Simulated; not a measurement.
# EuSe: from a first guess to the relaxed zincblende type

First guess:

```xyz
2
Lattice="0.0000 3.2195 3.2195 3.2195 0.0000 3.2195 3.2195 3.2195 0.0000" Properties=species:S:1:pos:R:3 pbc="T T T"
Eu    0.0000    0.0000    0.0000
Se    1.6098    1.6098    1.6098
```

Method: DFT, PBE, PAW with the program's default frozen-core files, scalar-relativistic.

Cell and atoms relax within the symmetry of the start on a 11×11×11 k mesh with 0.05 eV Fermi–Dirac smearing, from parallel moments.

The start is built from a prototype, known or not as a phase of this compound; the cutoff is 420 eV.

Where the f shell is localised, expect the real compound to differ from this run without U.

No spin–orbit coupling, which matters for the heavy atoms here.

The magnetic state is the one reached from parallel moments; other orders may lie lower.

(1) What is the pressure of the first guess?

(2) What does it relax to?

(3) How much energy does the relaxation release?

(4) What moment does the relaxed primitive cell (2 atoms) carry?

Results:

(1) 6.76 GPa.

(2) a = 6.815 Å, b = 6.815 Å, c = 6.815 Å, α = 90.00°, β = 90.00°, γ = 90.00° (conventional cell), 39.56 Å³ per atom:
Space group F-43m (No. 216). a = 6.815 Å, b = 6.815 Å, c = 6.815 Å, α = 90.00°, β = 90.00°, γ = 90.00°
| atom | site | symmetry | x | y | z |
| --- | --- | --- | --- | --- | --- |
| Eu | 4a | -43m | 0.0000 | 0.0000 | 0.0000 |
| Se | 4d | -43m | 0.2500 | 0.2500 | 0.7500 |

(3) 113 meV/atom.

(4) 7.00 μB.

Time and hardware: the run behind this (2 atoms in its input) took 2.4 min on one thread (processor not recorded). The program was a development build.
